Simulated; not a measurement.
An input:

```yaml
crystal:
  lattice:
    - [2.772265934, 0.0, 0.0]
    - [-1.386132967, 2.4008527249, 0.0]
    - [0.0, 0.0, 4.6351347339]
  atoms:
    - { symbol: Pd, position: [0.3333333333, 0.6666666667, 0.25], spin: 0.329, spin_axis: [0, 0, 1] }
    - { symbol: Pd, position: [0.6666666667, 0.3333333333, 0.75], spin: 0.329, spin_axis: [0, 0, 1] }
hamiltonian:
  xc: pbe
  pseudopotentials:
    kind: paw_fr
    paw:
      Pd: "pseudopotentials/Pd.paw"
basis:
  ecutwfc: 420
  fft_grid_basis: typed
kpoints:
  mp_grid: { grid: [13, 13, 7], shift: [0, 0, 0] }
magnetization:
  noncollinear: true
  spin_orbit: true
scf:
  occupations: { method: fermi_dirac, width: 0.05 }
output:
  write_density: true
  write_potential: true
  elf: true
  volumetric_format: npy
```

Terminal output

```
Engine: dft, x86_64-unknown-linux-gnu
Pseudopotentials: kind: paw_fr
Pseudopotential: Pd, paw_fr, valence charge 18, recommended cutoff 420 eV (normal) 
Functional definition: PBE
  parameter kappa = 0.804
  parameter beta = 0.06672455060314922
  exchange = pbe_x(kappa = kappa, mu = beta*pi^2/3)
  correlation = pbe_c(beta = beta)
Crystal: 2 atoms, lattice volume = 30.851 Å³
Basis set: ecut = 420 eV, 591 PW (Γ)
Bands: 44, of which v1, the nominal top of the filled ones, is band 36 counted from 1 (35 counted from 0)
Symmetry: 12 space group operations + 12 with time reversal
Magnetic group: BNS 194.270 (UNI 1500), of the structure as read, at distance tolerance 3.1e-5 Å
k-points: 84 of 1183 (time reversal used)
Projection manifold: j_resolved (fully-relativistic pseudo-atomic orbitals)
Non-local potential: Pd, projectors of the file, l = 0: 2, l = 1: 4, l = 2: 4, l = 3: 2
PAW form: soft (Blöchl's): semilocal exchange-correlation on the pseudo side does not see the compensation charge
PAW one-centre angular grid: Pd, 590 points (default); XC on 64 Gauss nodes
Initial density: superposition of atomic densities (chi_scale 0.1, normalization cell)
Starting moments: Σ|m| = 0.658 μB on 2 of 2 sites
Initial wavefunctions: pseudopotential atomic-orbital guess
Functional: x = pbe(κ = 0.804, μ = 0.2195149727645171), c = pbe(β = 0.06672455060314922)
SCF iter   1: F=—  HF=-13951.647051 eV  |F-HF|=—  |Δ(HF+E_count)|=         —  Δρ=1.50e-1  dr2=7.10e0  dr2_m=1.49e-2  ethr=3.10e-3  |M|=4.61e-1 ∫|m|=4.72e-1 μB  |m|>n=0.0e0 m-floor=0.0e0 τ_xc=3.1e-16 mc-row=0.0e0  β_m=0.30  ⟨swp⟩=8.7  Hψ=18994  notcnv=0  defer=17
spin=Noncollinear: Kerker preconditioning applied to the charge; magnetization (m_x, m_y, m_z) channels mix plain (no charge-response kernel on spin).
SCF iter   2: F=—  HF=-13950.398478 eV  |F-HF|=—  |Δ(HF+E_count)|=    1.25e0  Δρ=8.78e-2  dr2=2.45e0  dr2_m=6.96e-3  ethr=3.10e-3  |M|=4.58e-1 ∫|m|=4.74e-1 μB  |m|>n=0.0e0 m-floor=0.0e0 τ_xc=3.1e-5 mc-row=0.0e0  β_m=0.30  ⟨swp⟩=2.0  Hψ=6361  notcnv=0  defer=165
SCF iter   3: F=—  HF=-13949.791485 eV  |F-HF|=—  |Δ(HF+E_count)|=   6.07e-1  Δρ=2.96e-2  dr2=1.05e-1  dr2_m=2.52e-3  ethr=3.10e-3  |M|=4.70e-1 ∫|m|=4.87e-1 μB  |m|>n=0.0e0 m-floor=0.0e0 τ_xc=4.3e-5 mc-row=0.0e0  β_m=0.30  ⟨swp⟩=2.7  Hψ=6463  notcnv=0  defer=165
SCF iter   4: F=—  HF=-13949.799915 eV  |F-HF|=—  |Δ(HF+E_count)|=   8.43e-3  Δρ=8.66e-3  dr2=2.56e-2  dr2_m=1.69e-3  ethr=2.91e-4  |M|=4.60e-1 ∫|m|=4.78e-1 μB  |m|>n=0.0e0 m-floor=0.0e0 τ_xc=4.8e-5 mc-row=0.0e0  β_m=0.30  ⟨swp⟩=2.0  Hψ=7526  notcnv=0  defer=202
SCF iter   5: F=—  HF=-13949.796106 eV  |F-HF|=—  |Δ(HF+E_count)|=   3.81e-3  Δρ=4.00e-3  dr2=1.38e-3  dr2_m=1.13e-3  ethr=7.11e-5  |M|=4.49e-1 ∫|m|=4.71e-1 μB  |m|>n=0.0e0 m-floor=0.0e0 τ_xc=5.3e-5 mc-row=0.0e0  β_m=0.30  ⟨swp⟩=2.0  Hψ=5531  notcnv=0  defer=202
SCF iter   6: F=—  HF=-13949.796877 eV  |F-HF|=—  |Δ(HF+E_count)|=   7.72e-4  Δρ=3.30e-3  dr2=5.93e-4  dr2_m=7.72e-4  ethr=3.85e-6  |M|=4.41e-1 ∫|m|=4.64e-1 μB  |m|>n=0.0e0 m-floor=0.0e0 τ_xc=5.9e-5 mc-row=0.0e0  β_m=0.30  ⟨swp⟩=2.6  Hψ=6526  notcnv=0  defer=202
...
SCF 1 converged in 21 iterations: F = -13949.797873 eV  dr2 = 4.53e-11
SCF converged after 21 iterations
Magnetization: |M| = 0.0001 μB,  M = (-0.0000, -0.0000, -0.0001) μB
Absolute magnetization: 0.0001 μB (∫|m|, with the PAW one-centre terms)
  site 0: m = (-0.0000, +0.0000, -0.0001) μB, |m| = 0.0001 μB  (R = 1.14 Å)
  site 1: m = (+0.0000, -0.0000, -0.0001) μB, |m| = 0.0001 μB  (R = 1.14 Å)
Free energy (F): -13949.797873 eV
Harris-Foulkes:  -13949.797873 eV  (|F-HF|=1.09e-11)
Internal energy: -13949.758453 eV  (E = F + TS)
E sigma→0 (E₀):  -13949.778163 eV
Entropy (-TS):   -0.039420 eV (-19.710 meV/atom)
Fermi energy:    18.691963 eV
--- Per-component energies (eV) ---
  E_band       = -309.491965
  E_kinetic    = 1026.129575
  E_local      = -3623.440486  (includes V_loc(G=0)·N_el)
  E_nonlocal   = 432.314872
  E_hartree    = 1468.031461
  E_xc         = -336.832786
  E_vxc        = -422.544889  (∫ρ·V_xc dr)
  E_paw        = -7503.292878  (= ΣΔE_a)
  E_vpaw       = -658.014434  (= ΣTr[D̂ρ^β])
  E_aug_tail   = 0.000417  (compensation charges beyond the density's cutoff)
  E_ewald      = -5412.668628
  E_smearing   = -0.039420  (= −TS)
  E_closure    = -0.000000  (closes the sum)
  Σ components = -13949.797873   (vs F -13949.797873, Δ=0.00e0)
--- Band table (eV; the first three rows and the last of 84) ---
  k-point 0: bands = ["-65.2913", "-65.2913", "-65.2516", "-65.2516", "-34.0695", "-34.0695", "-33.9553", "-33.9552", "-29.6773", "-29.6773", "-29.5061", "-29.5060", "-29.4580", "-29.4580", "-29.4231", "-29.4230", "11.8406", "11.8406", "13.6697", "13.6697", "15.8435", "15.8435", "15.9025", "15.9025", "16.1974", "16.1975", "16.2856", "16.2857", "16.6171", "16.6171", "17.0634", "17.0634", "17.2570", "17.2570", "18.3302", "18.3302", "18.5682", "18.5682", "19.5563", "19.5563", "25.2849", "25.2849", "35.6342", "35.6342"]
  k-point 1: bands = ["-65.2894", "-65.2893", "-65.2536", "-65.2536", "-34.0637", "-34.0637", "-33.9608", "-33.9608", "-29.6651", "-29.6651", "-29.5037", "-29.5036", "-29.4604", "-29.4604", "-29.4360", "-29.4360", "12.0113", "12.0113", "13.6959", "13.6959", "15.7997", "15.7998", "15.8766", "15.8766", "16.1575", "16.1575", "16.2398", "16.2398", "16.5583", "16.5584", "17.1951", "17.1952", "17.3636", "17.3636", "18.3022", "18.3023", "18.5387", "18.5387", "18.8229", "18.8229", "26.2969", "26.2969", "35.2967", "35.2967"]
  k-point 2: bands = ["-65.2839", "-65.2838", "-65.2591", "-65.2591", "-34.0476", "-34.0476", "-33.9764", "-33.9764", "-29.6307", "-29.6307", "-29.4971", "-29.4970", "-29.4722", "-29.4722", "-29.4671", "-29.4671", "12.4903", "12.4903", "13.7317", "13.7317", "15.7159", "15.7160", "15.8432", "15.8432", "16.0549", "16.0549", "16.1812", "16.1812", "16.4172", "16.4172", "17.4107", "17.4108", "17.4893", "17.4894", "17.6285", "17.6285", "18.2654", "18.2654", "18.4347", "18.4348", "28.4846", "28.4847", "34.6834", "34.6834"]
  k-point 83: bands = ["-65.2352", "-65.2351", "-65.2343", "-65.2343", "-34.1130", "-34.1130", "-34.1104", "-34.1104", "-29.7454", "-29.7454", "-29.7049", "-29.7048", "-29.5902", "-29.5902", "-29.5507", "-29.5507", "14.7183", "14.7183", "14.7935", "14.7935", "15.2367", "15.2367", "15.3437", "15.3437", "15.9221", "15.9221", "16.1501", "16.1502", "16.8597", "16.8597", "17.1957", "17.1957", "18.4611", "18.4612", "18.5855", "18.5855", "24.5250", "24.5250", "25.1564", "25.1565", "27.2507", "27.2508", "27.5621", "27.5621"]
```

Launched by

```sh
dft run input.yaml --threads 1 --pin off --max-ram 3584MiB --backend cpu --events-out ev --progress --plain --runs-dir out
```

On 1 thread of Intel(R) Xeon(R) Platinum 8259CL CPU @ 2.50GHz (Skylake/Cascade Lake) (shared host) this took about 99 s of wall time and 89 s of CPU time.
